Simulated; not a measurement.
2 distorted cells of Os, built from the CdI2 structure. Computed with DFT, PBE, all-electron full-potential LAPW, scalar-relativistic, point nucleus. k-points 3×3×1 Γ-centred, Fermi–Dirac smearing of 0.15 eV. The mesh is coarse, so the numbers hold for this sampling and aren't converged over the zone. For a metal, stress, forces and moments on so few k-points can be far from the converged ones. The run is spin-unpolarised.

Task: Order these from lowest to highest E − TS per atom, as computed on this mesh.
A.
24.74 Å³ an atom
```
CELL_PARAMETERS angstrom
3.75640 -0.03083 0.05600
-1.90490 3.30933 0.02279
0.09144 0.09577 6.00195
ATOMIC_POSITIONS crystal
Os 0.12664 0.59895 0.13305
Os 0.40770 0.23389 0.39039
Os 0.82765 0.94119 0.90717
```
B.
20.35 Å³ an atom
```
CELL_PARAMETERS angstrom
3.33976 0.02455 0.00259
-1.64861 3.13126 0.03298
0.00422 0.06463 5.81641
ATOMIC_POSITIONS crystal
Os 0.91541 0.28116 0.87889
Os 0.25367 0.94452 0.13311
Os 0.58803 0.61277 0.63947
```

Result: B (lowest), A (+0.48 eV an atom).

From the lowest up, pressure and r.m.s. force: -4.9 GPa, 1.84 eV/Å; -25.3 GPa, 1.07 eV/Å.
